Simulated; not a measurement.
## Polymorphs of LiCa

All numbers below come from DFT PBE, scalar-relativistic, plane waves, PAW. Settings: cutoff 420 eV, Γ-centred meshes spaced at most about 0.3 Å⁻¹, and about 0.25 Å⁻¹ or finer for metals (2π included), Gaussian smearing. No spin polarisation.

Formation energies are uncorrected and refer to the elements' standard structures at the same level.

All energies are static (0 K, no zero-point motion). Larger cells and other orderings weren't all tried, so the list isn't exhaustive.

Invented guesses were relaxed alike, and ends that match in structure were merged. ΔE counts from the first row. Coordination counts all near atoms (those within 1.25 times the shortest distance at each site; a plus sign parts nearer from farther groups). The ends were matched against large subsets of the Crystallography Open Database and the Materials Project, so a missing match doesn't prove that a structure is unreported.

| # | reached from | type and space group | atoms | Å³/atom | coordination | ΔE (meV/atom) | gap on mesh (eV) | in databases |
| --- | --- | --- | --- | --- | --- | --- | --- | --- |
| 1 | caesium chloride type (Pm-3m) | caesium chloride, Pm-3m (No. 221) | 2 | 31.4 | Li 8+6, Ca 8+6 | 0 | 0.00 | no match |
| 2 | close-packed layers stacked AB | P-6m2 (No. 187) | 2 | 33.5 | Li 12, Ca 12 | 95 | 0.00 | no match |
| 3 | rock salt type (Fm-3m) | rock salt, Fm-3m (No. 225) | 2 | 33.4 | Li 6, Ca 6 | 206 | 0.00 | no match |

The lowest: Space group Pm-3m (No. 221), cubic, a = 3.975 Å. Li is surrounded by 8 Ca at 3.44 Å and 6 Li at 3.97 Å; around Ca lie 8 Li at 3.44 Å and 6 Ca at 3.97 Å. Its energy over the elements is +0.01 eV/atom. The formation energy is too near zero to say whether this cell lies below the elements. An observed structure of this formula, if there is one, may be missing.

```cif
data_structure
_symmetry_space_group_name_H-M 'Pm-3m'
_symmetry_Int_Tables_number 221
_cell_length_a 3.9748
_cell_length_b 3.9748
_cell_length_c 3.9748
_cell_angle_alpha 90.000
_cell_angle_beta 90.000
_cell_angle_gamma 90.000
_cell_volume 62.80
loop_
_atom_site_label
_atom_site_type_symbol
_atom_site_symmetry_multiplicity
_atom_site_Wyckoff_symbol
_atom_site_fract_x
_atom_site_fract_y
_atom_site_fract_z
_atom_site_occupancy
Li1 Li 1 a 0.00000 0.00000 0.00000 1
Ca1 Ca 1 b 0.50000 0.50000 0.50000 1
```

The second: Space group P-6m2 (No. 187), hexagonal, a = 3.793 Å, c = 5.385 Å. Li has 6 Ca at 3.47 Å and 6 Li at 3.79 Å; around Ca lie 6 Li at 3.47 Å and 6 Ca at 3.79 Å. Counting all near atoms, the first has Li 8+6, Ca 8+6 and the second has Li 12, Ca 12. Cells relaxed within their symmetry can be saddle points. Some candidate types were left out of the draw beforehand, so a known form may be missing.
